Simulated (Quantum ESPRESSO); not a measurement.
# GaP (F-43m): modes at Γ and the response to a field, part 3 of 4

Aim: the zone-centre modes of GaP (F-43m).

Quantum ESPRESSO 7.5; DFT LDA, scalar-relativistic, plane waves, PseudoDojo norm-conserving pseudopotentials.

So far, gap on the k-mesh (eV): step 2 (a probe with smearing) 1.50; step 3 (relaxing the cell and atoms) 1.44; step 8 (self-consistent run for the response, volume × 0.94) 1.30.

### Step 9. Linear response at Γ, volume × 0.94

It starts from a fresh copy of the ground state of step 8.

Input file ph.in:

```
phonons
 &inputph
    prefix='x',
    outdir='./tmp',
    fildyn='s.dyn',
    tr2_ph=1.0d-18,
    epsil=.true.,
 /
0.000000000000 0.000000000000 0.000000000000
```

Launch:

```
> OMP_NUM_THREADS=1 mpirun -n 4 ph.x -nk 4 -in ph.in > ph.out
```

The log of the run:

```text
[banners, grids, parts of the stress and lines that vanish by symmetry left out]
[banner, memory and clock lines left out]
Program PHONON v.7.5

     ./tmp/x.save/

     IMPORTANT: XC functional enforced from input :
     Exchange-correlation= PW
                           (   1   4   0   0   0   0   0)
     Any further DFT definition will be discarded
     Please, verify this is what you really want

     G-vector sticks info

     Reading collected, re-writing distributed wavefunctions in ./tmp/

     Number and degeneracy of irreps per q-point
       N         xq(1)         xq(2)         xq(3)   N irreps
       1   0.000000000   0.000000000   0.000000000       2
        3   3

     Calculation of q =    0.0000000   0.0000000   0.0000000

     phonons

     bravais-lattice index     =            2
     lattice parameter (alat)  =       9.9727  a.u.
     unit-cell volume          =     247.9608 (a.u.)^3
     number of atoms/cell      =            2
     number of atomic types    =            2
     kinetic-energy cut-off    =      88.0000  Ry
     charge density cut-off    =     352.0000  Ry
     convergence threshold     =      1.0E-18
     beta                      =       0.7000
     number of iterations used =            4
     Exchange-correlation= PW
                           (   1   4   0   0   0   0   0)

     celldm(1)=    9.97274  celldm(2)=    0.00000  celldm(3)=    0.00000
     celldm(4)=    0.00000  celldm(5)=    0.00000  celldm(6)=    0.00000

     crystal axes: (cart. coord. in units of alat)
               a(1) = ( -0.5000  0.0000  0.5000 )
               a(2) = (  0.0000  0.5000  0.5000 )
               a(3) = ( -0.5000  0.5000  0.0000 )

     reciprocal axes: (cart. coord. in units 2 pi/alat)
               b(1) = ( -1.0000 -1.0000  1.0000 )
               b(2) = (  1.0000  1.0000  1.0000 )
               b(3) = ( -1.0000  1.0000 -1.0000 )

     Atoms inside the unit cell:

     Cartesian axes

     site n.  atom      mass           positions (alat units)
        1  Ga     69.7230   tau(    1) = (    0.00000    0.00000    0.00000  )
        2  P      30.9738   tau(    2) = (   -0.25000    0.25000    0.25000  )

     Computing dynamical matrix for
                    q = (   0.0000000   0.0000000   0.0000000 )

     25 Sym.Ops. (with q -> -q+G )

     G cutoff =  886.7712  (  27581 G-vectors)     FFT grid: ( 45, 45, 45)
     number of k points=    29
                       cart. coord. in units 2pi/alat
        k(    1) = (   0.0000000   0.0000000   0.0000000), wk =   0.0039062
        k(    2) = (  -0.1250000   0.1250000  -0.1250000), wk =   0.0312500
        k(    3) = (  -0.2500000   0.2500000  -0.2500000), wk =   0.0312500
        [... further k-points left out ...]

     PseudoPot. # 1 for Ga read from file:
     ./pseudo/Ga.upf
     Pseudo is Norm-conserving + core correction, Zval = 13.0
     Using radial grid of 1858 points,  6 beta functions with:
                l(1) =   0
                l(2) =   0
                l(3) =   1
                l(4) =   1
                l(5) =   2
                l(6) =   2

     PseudoPot. # 2 for P  read from file:
     ./pseudo/P.upf
     Pseudo is Norm-conserving + core correction, Zval =  5.0
     Using radial grid of 1298 points,  6 beta functions with:
                l(1) =   0
                l(2) =   0
                l(3) =   1
                l(4) =   1
                l(5) =   2
                l(6) =   2

     Mode symmetry, T_d (-43m)  point group:

     Electric field:
     Dielectric constant
     Born effective charges as d Force / d E

     Atomic displacements:
     There are    2 irreducible representations

     Representation     1      3 modes -  To be done

     Representation     2      3 modes -  To be done

     Alpha used in Ewald sum =   2.8000

     Electric Fields Calculation

      iter #   1   av.it.:   8.4
      thresh= 1.000E-02 alpha_mix =  0.700 |ddv_scf|^2 =  8.178E-08

      iter #   2   av.it.:  16.5
      thresh= 2.860E-05 alpha_mix =  0.700 |ddv_scf|^2 =  5.926E-09

      iter #   3   av.it.:  16.5
      thresh= 7.698E-06 alpha_mix =  0.700 |ddv_scf|^2 =  4.511E-11

      iter #   4   av.it.:  17.4
      thresh= 6.716E-07 alpha_mix =  0.700 |ddv_scf|^2 =  5.385E-12

      iter #   5   av.it.:  17.0
      thresh= 2.320E-07 alpha_mix =  0.700 |ddv_scf|^2 =  1.341E-13

      iter #   6   av.it.:  16.0
      thresh= 3.662E-08 alpha_mix =  0.700 |ddv_scf|^2 =  2.085E-15

      iter #   7   av.it.:  16.7
      thresh= 4.566E-09 alpha_mix =  0.700 |ddv_scf|^2 =  6.060E-17

      iter #   8   av.it.:  17.3
      thresh= 7.784E-10 alpha_mix =  0.700 |ddv_scf|^2 =  6.914E-20

     End of electric fields calculation

          Dielectric constant in cartesian axis

          (      11.027464902       0.000000000      -0.000000000 )
          (       0.000000000      11.027464902      -0.000000000 )
          (      -0.000000000       0.000000000      11.027464902 )

          Effective charges (d Force / dE) in cartesian axis without acoustic sum rule applied (asr)

           atom    1  Ga    Mean Z*:        1.93636
      Ex  (        1.93636       -0.00000       -0.00000 )
      Ey  (        0.00000        1.93636        0.00000 )
      Ez  (       -0.00000        0.00000        1.93636 )
           atom    2  P     Mean Z*:       -2.04879
      Ex  (       -2.04879        0.00000       -0.00000 )
      Ey  (        0.00000       -2.04879       -0.00000 )
      Ez  (        0.00000       -0.00000       -2.04879 )

          Effective charges Sum: Mean:       -0.11242
             -0.11242        0.00000       -0.00000
              0.00000       -0.11242       -0.00000
             -0.00000       -0.00000       -0.11242

          Effective charges (d Force / dE) in cartesian axis with asr applied:
           atom    1  Ga    Mean Z*:        1.99257
      E*x (        1.99257       -0.00000       -0.00000 )
      E*y (        0.00000        1.99257        0.00000 )
      E*z (       -0.00000        0.00000        1.99257 )
           atom    2  P     Mean Z*:       -1.99257
      E*x (       -1.99257        0.00000        0.00000 )
      E*y (       -0.00000       -1.99257       -0.00000 )
      E*z (        0.00000       -0.00000       -1.99257 )

     Representation #   1 modes #   1   2   3

     Self-consistent Calculation

      iter #   1   av.it.:   7.9
      thresh= 1.000E-02 alpha_mix =  0.700 |ddv_scf|^2 =  4.597E-08

      iter #   2   av.it.:  16.7
      thresh= 2.144E-05 alpha_mix =  0.700 |ddv_scf|^2 =  3.640E-09

      iter #   3   av.it.:  16.7
      thresh= 6.033E-06 alpha_mix =  0.700 |ddv_scf|^2 =  6.185E-11

      iter #   4   av.it.:  17.1
      thresh= 7.864E-07 alpha_mix =  0.700 |ddv_scf|^2 =  6.725E-12

      iter #   5   av.it.:  17.0
      thresh= 2.593E-07 alpha_mix =  0.700 |ddv_scf|^2 =  2.285E-14

      iter #   6   av.it.:  16.8
      thresh= 1.512E-08 alpha_mix =  0.700 |ddv_scf|^2 =  1.713E-16

[...]
End of self-consistent calculation

     Convergence has been achieved

     Representation #   2 modes #   4   5   6

     Self-consistent Calculation

[...]
iter #   3   av.it.:  17.5
      thresh= 8.584E-05 alpha_mix =  0.700 |ddv_scf|^2 =  7.138E-10

      iter #   4   av.it.:  17.5
      thresh= 2.672E-06 alpha_mix =  0.700 |ddv_scf|^2 =  1.497E-11

      iter #   5   av.it.:  17.0
      thresh= 3.869E-07 alpha_mix =  0.700 |ddv_scf|^2 =  2.225E-13

      iter #   6   av.it.:  17.0
      thresh= 4.717E-08 alpha_mix =  0.700 |ddv_scf|^2 =  5.145E-15

      iter #   7   av.it.:  16.5
      thresh= 7.173E-09 alpha_mix =  0.700 |ddv_scf|^2 =  1.688E-16

      iter #   8   av.it.:  17.1
      thresh= 1.299E-09 alpha_mix =  0.700 |ddv_scf|^2 =  2.443E-18

      iter #   9   av.it.:  16.9
      thresh= 1.563E-10 alpha_mix =  0.700 |ddv_scf|^2 =  5.728E-20

     End of self-consistent calculation

     Convergence has been achieved

     Number of q in the star =    1
     List of q in the star:
          1   0.000000000   0.000000000   0.000000000

          Dielectric constant in cartesian axis

          (      11.027464902       0.000000000      -0.000000000 )
          (       0.000000000      11.027464902      -0.000000000 )
          (      -0.000000000       0.000000000      11.027464902 )

          Effective charges (d Force / dE) in cartesian axis without acoustic sum rule applied (asr)

           atom    1  Ga    Mean Z*:        1.93636
      Ex  (        1.93636       -0.00000       -0.00000 )
      Ey  (        0.00000        1.93636        0.00000 )
      Ez  (       -0.00000        0.00000        1.93636 )
           atom    2  P     Mean Z*:       -2.04879
      Ex  (       -2.04879        0.00000       -0.00000 )
      Ey  (        0.00000       -2.04879       -0.00000 )
      Ez  (        0.00000       -0.00000       -2.04879 )

          Effective charges Sum: Mean:       -0.11242
             -0.11242        0.00000       -0.00000
              0.00000       -0.11242       -0.00000
             -0.00000       -0.00000       -0.11242

          Effective charges (d Force / dE) in cartesian axis with asr applied:
           atom    1  Ga    Mean Z*:        1.99257
      E*x (        1.99257       -0.00000       -0.00000 )
      E*y (        0.00000        1.99257        0.00000 )
      E*z (       -0.00000        0.00000        1.99257 )
           atom    2  P     Mean Z*:       -1.99257
      E*x (       -1.99257        0.00000        0.00000 )
      E*y (       -0.00000       -1.99257       -0.00000 )
      E*z (        0.00000       -0.00000       -1.99257 )

     Diagonalizing the dynamical matrix

     q = (    0.000000000   0.000000000   0.000000000 )

 **************************************************************************
     freq (    1) =       0.089862 [THz] =       2.997464 [cm-1]
     freq (    2) =       0.089862 [THz] =       2.997464 [cm-1]
     freq (    3) =       0.089862 [THz] =       2.997464 [cm-1]
     freq (    4) =      11.802577 [THz] =     393.691585 [cm-1]
     freq (    5) =      11.802577 [THz] =     393.691585 [cm-1]
     freq (    6) =      11.802577 [THz] =     393.691585 [cm-1]
 **************************************************************************

     Mode symmetry, T_d (-43m)  point group:

     freq (   1-   3) =          3.0  [cm-1]   --> T_2  G_15 P_4   I+R
     freq (   4-   6) =        393.7  [cm-1]   --> T_2  G_15 P_4   I+R
```

The job ended after 7.3 min (4 MPI ranks of Arm Neoverse N1, shared host).

Numbers from this step:

* miss of the charge sum rule: 0.1124 e
* largest acoustic frequency at the zone centre before the sum rule: 3 cm⁻¹
* highest optical zone-centre mode (no LO-TO term): 393.7 cm⁻¹
* lowest optical zone-centre mode: 393.7 cm⁻¹
* mean high-frequency dielectric constant: 11.03
* largest Born charge in size (third of the trace): 2.049 e

Born charge (rows field, columns displacement), before the sum rule (e), principal values of the symmetric part by kind of site:

```
atom  atoms with these values    low  middle   high   mean
 Ga1                        1   1.94    1.94   1.94   1.94
  P2                        1  -2.05   -2.05  -2.05  -2.05
```

In full for P2:

```
-2.05  0.00  0.00
 0.00 -2.05  0.00
 0.00  0.00 -2.05
```

High-frequency dielectric tensor:

```
11.03  0.00  0.00
 0.00 11.03  0.00
 0.00  0.00 11.03
```

The highest optical mode without the LO-TO term lies at 393.7 cm⁻¹.

### Step 10. Ground state, volume × 0.97

Input file scf.in:

```
 &control
    calculation='scf',
    prefix='x',
    outdir='./tmp',
    pseudo_dir='./pseudo',
    tprnfor=.true.,
    tstress=.true.,
 /
 &system
    ibrav=2,
    celldm(1)=10.07772006,
    nat=2,
    ntyp=2,
    ecutwfc=88.0,
    occupations='fixed',
    nbnd=11,
 /
 &electrons
    conv_thr=1.0d-12,
    mixing_beta=0.7,
    electron_maxstep=100,
 /
ATOMIC_SPECIES
 Ga     69.7230  Ga.upf
 P      30.9738  P.upf
ATOMIC_POSITIONS crystal
 Ga     0.000000000   0.000000000   0.000000000
 P      0.250000000   0.250000000   0.250000000
K_POINTS automatic
 8 8 8 0 0 0
```

Launch:

```
> OMP_NUM_THREADS=1 mpirun -n 4 pw.x -nk 4 -in scf.in > scf.out
```

The log of the run:

```text
[banners, grids, parts of the stress and lines that vanish by symmetry left out]
[banner, memory and clock lines left out]
Program PWSCF v.7.5

[...]
kinetic-energy cutoff     =      88.0000  Ry
     charge density cutoff     =     352.0000  Ry
     scf convergence threshold =      1.0E-12
[...]
Exchange-correlation= SLA  PW   NOGX NOGC
                           (   1   4   0   0   0   0   0)
[...]
24 Sym. Ops. (no inversion) found
[...]
number of k points=    29
[...]
End of self-consistent calculation
[...]
highest occupied, lowest unoccupied level (ev):     8.2469    9.6200
!    total energy              =    -166.69792627 Ry
[...]
convergence has been achieved in  11 iterations
[...]
atom    1 type  1   force =     0.00000000    0.00000000    0.00000000
     atom    2 type  2   force =     0.00000000    0.00000000    0.00000000
     Total force =     0.000000     Total SCF correction =     0.000000
[...]
total   stress  (Ry/bohr**3)                   (kbar)     P=       29.38
[...]
XML data file, charge density, pseudopotentials, collected wavefunctions
```

Wall time 17 s (4 MPI ranks).

Read from the output:

| Item | Value |
| --- | --- |
| volume per atom | 18.96 Å³ |
| pressure | 2.938 GPa |
| gap on the k-mesh | 1.373 eV |

### Step 11. Zone-centre response, volume × 0.97

It starts from a fresh copy of the ground state of step 10.

ph.in is that of step 9.

Launch:

```
> OMP_NUM_THREADS=1 mpirun -n 4 ph.x -nk 4 -in ph.in > ph.out
```

The log of the run:

```text
[banners, grids, parts of the stress and lines that vanish by symmetry left out]
[banner, memory and clock lines left out]
Program PHONON v.7.5

[...]
Exchange-correlation= PW
                           (   1   4   0   0   0   0   0)
[...]
kinetic-energy cut-off    =      88.0000  Ry
     charge density cut-off    =     352.0000  Ry
     convergence threshold     =      1.0E-18
[...]
Exchange-correlation= PW
                           (   1   4   0   0   0   0   0)
[...]
q = (   0.0000000   0.0000000   0.0000000 )
     25 Sym.Ops. (with q -> -q+G )
     G cutoff =  905.5397  (  28571 G-vectors)     FFT grid: ( 45, 45, 45)
     number of k points=    29
[...]
Mode symmetry, T_d (-43m)  point group:
[...]
Dielectric constant
[...]
End of electric fields calculation
          Dielectric constant in cartesian axis
          (      11.270848733       0.000000000      -0.000000000 )
[...]
Ey  (        0.00000        1.98946        0.00000 )
      Ez  (        0.00000        0.00000        1.98946 )
           atom    2  P     Mean Z*:       -2.10468
      Ex  (       -2.10468        0.00000        0.00000 )
      Ey  (        0.00000       -2.10468        0.00000 )
      Ez  (        0.00000        0.00000       -2.10468 )
          Effective charges Sum: Mean:       -0.11522
[...]
Effective charges (d Force / dE) in cartesian axis with asr applied:
           atom    1  Ga    Mean Z*:        2.04707
[...]
atom    2  P     Mean Z*:       -2.04707
[...]
q = (    0.000000000   0.000000000   0.000000000 )
[...]
freq (    1) =       0.078419 [THz] =       2.615763 [cm-1]
     freq (    2) =       0.078419 [THz] =       2.615763 [cm-1]
     freq (    3) =       0.078419 [THz] =       2.615763 [cm-1]
     freq (    4) =      11.363652 [THz] =     379.050639 [cm-1]
     freq (    5) =      11.363652 [THz] =     379.050639 [cm-1]
     freq (    6) =      11.363652 [THz] =     379.050639 [cm-1]
[...]
Mode symmetry, T_d (-43m)  point group:
     freq (   1-   3) =          2.6  [cm-1]   --> T_2  G_15 P_4   I+R
     freq (   4-   6) =        379.1  [cm-1]   --> T_2  G_15 P_4   I+R
```

It took 7.2 min on 4 MPI ranks; 29 min of CPU time.

Read from the output:

- miss of the charge sum rule: 0.1152 e
- largest acoustic frequency at the zone centre before the sum rule: 2.62 cm⁻¹
- highest optical zone-centre mode (no LO-TO term): 379.1 cm⁻¹
- lowest optical zone-centre mode: 379.1 cm⁻¹
- mean high-frequency dielectric constant: 11.27
- largest Born charge in size (third of the trace): 2.105 e

Born charge (rows field, columns displacement), before the sum rule (e), principal values of the symmetric part by kind of site:

| atom | atoms with these values | low | middle | high | mean |
| --- | --- | --- | --- | --- | --- |
| Ga1 | 1 | 1.99 | 1.99 | 1.99 | 1.99 |
| P2 | 1 | -2.10 | -2.10 | -2.10 | -2.10 |

In full for P2:

```
-2.10  0.00  0.00
 0.00 -2.10  0.00
 0.00  0.00 -2.10
```

The highest optical mode without the LO-TO term lies at 379.1 cm⁻¹, -14.6 from the run before.

### Step 12. Ground state, volume × 1.03

scf.in: that of step 10 with these lines changed.

```diff
@@ -10,3 +10,3 @@
     ibrav=2,
-    celldm(1)=10.07772006,
+    celldm(1)=10.28136523,
     nat=2,
```

Launch:

```
> OMP_NUM_THREADS=1 mpirun -n 4 pw.x -nk 4 -in scf.in > scf.out
```

The log of the run:

```text
[banners, grids, parts of the stress and lines that vanish by symmetry left out]
[banner, memory and clock lines left out]
Program PWSCF v.7.5

[...]
kinetic-energy cutoff     =      88.0000  Ry
     charge density cutoff     =     352.0000  Ry
     scf convergence threshold =      1.0E-12
[...]
Exchange-correlation= SLA  PW   NOGX NOGC
                           (   1   4   0   0   0   0   0)
[...]
24 Sym. Ops. (no inversion) found
[...]
number of k points=    29
[...]
End of self-consistent calculation
[...]
highest occupied, lowest unoccupied level (ev):     7.4308    8.9227
!    total energy              =    -166.69801462 Ry
[...]
convergence has been achieved in  11 iterations
[...]
atom    1 type  1   force =    -0.00000000   -0.00000000    0.00000000
     atom    2 type  2   force =     0.00000000    0.00000000   -0.00000000
     Total force =     0.000000     Total SCF correction =     0.000000
[...]
total   stress  (Ry/bohr**3)                   (kbar)     P=      -24.92
[...]
XML data file, charge density, pseudopotentials, collected wavefunctions
```

Run time: 17 s. Hardware: 4 MPI ranks; 69 s of CPU time.

Read from the output:

```
volume per atom   : 20.13 Å³
pressure          : -2.492 GPa
gap on the k-mesh : 1.492 eV
```

### Step 13. Zone-centre response, volume × 1.03

It starts from a fresh copy of the ground state of step 12.

ph.in is that of step 11.

Launch:

```
> OMP_NUM_THREADS=1 mpirun -n 4 ph.x -nk 4 -in ph.in > ph.out
```

The log of the run:

```text
[banners, grids, parts of the stress and lines that vanish by symmetry left out]
[banner, memory and clock lines left out]
Program PHONON v.7.5

[...]
Exchange-correlation= PW
                           (   1   4   0   0   0   0   0)
[...]
kinetic-energy cut-off    =      88.0000  Ry
     charge density cut-off    =     352.0000  Ry
     convergence threshold     =      1.0E-18
[...]
Exchange-correlation= PW
                           (   1   4   0   0   0   0   0)
[...]
q = (   0.0000000   0.0000000   0.0000000 )
     25 Sym.Ops. (with q -> -q+G )
     G cutoff =  942.5068  (  30395 G-vectors)     FFT grid: ( 45, 45, 45)
     number of k points=    29
[...]
Mode symmetry, T_d (-43m)  point group:
[...]
Dielectric constant
[...]
End of electric fields calculation
          Dielectric constant in cartesian axis
          (      12.000715635      -0.000000000      -0.000000000 )
[...]
Ey  (        0.00000        2.09189        0.00000 )
      Ez  (        0.00000        0.00000        2.09189 )
           atom    2  P     Mean Z*:       -2.21664
      Ex  (       -2.21664       -0.00000       -0.00000 )
      Ey  (       -0.00000       -2.21664       -0.00000 )
      Ez  (        0.00000       -0.00000       -2.21664 )
          Effective charges Sum: Mean:       -0.12475
[...]
Effective charges (d Force / dE) in cartesian axis with asr applied:
           atom    1  Ga    Mean Z*:        2.15426
[...]
atom    2  P     Mean Z*:       -2.15426
[...]
q = (    0.000000000   0.000000000   0.000000000 )
[...]
freq (    1) =       0.104893 [THz] =       3.498868 [cm-1]
     freq (    2) =       0.104893 [THz] =       3.498868 [cm-1]
     freq (    3) =       0.104893 [THz] =       3.498868 [cm-1]
     freq (    4) =      10.561544 [THz] =     352.295178 [cm-1]
     freq (    5) =      10.561544 [THz] =     352.295178 [cm-1]
     freq (    6) =      10.561544 [THz] =     352.295178 [cm-1]
[...]
Mode symmetry, T_d (-43m)  point group:
     freq (   1-   3) =          3.5  [cm-1]   --> T_2  G_15 P_4   I+R
     freq (   4-   6) =        352.3  [cm-1]   --> T_2  G_15 P_4   I+R
```

The job ended after 7.5 min (4 MPI ranks; 30 min of CPU time).

Read from the output:

| Quantity | Value |
| --- | --- |
| miss of the charge sum rule | 0.1248 e |
| largest acoustic frequency at the zone centre before the sum rule | 3.5 cm⁻¹ |
| highest optical zone-centre mode (no LO-TO term) | 352.3 cm⁻¹ |
| lowest optical zone-centre mode | 352.3 cm⁻¹ |
| mean high-frequency dielectric constant | 12.00 |
| largest Born charge in size (third of the trace) | 2.217 e |

Born charge (rows field, columns displacement), before the sum rule (e), principal values of the symmetric part by kind of site:

| atom | atoms with these values | low | middle | high | mean |
| --- | --- | --- | --- | --- | --- |
| Ga1 | 1 | 2.09 | 2.09 | 2.09 | 2.09 |
| P2 | 1 | -2.22 | -2.22 | -2.22 | -2.22 |

In full for Ga1:

```
2.09 0.00 0.00
0.00 2.09 0.00
0.00 0.00 2.09
```

The highest optical mode without the LO-TO term lies at 352.3 cm⁻¹, -26.8 from the run before.

(Continued in part 4 of 4.)

[Host names and launcher messages were left out of these logs when they were recorded.]

[Logs are printed without paths, hosts, clocks, repeated set-up lines and the standing remarks that a program may print on its own settings, such as how far it seeks lower states.]

[Hosts, paths, dates, database ids (printed as entryN), source tags and the programs' standing remarks are cut or masked in the printed files.]
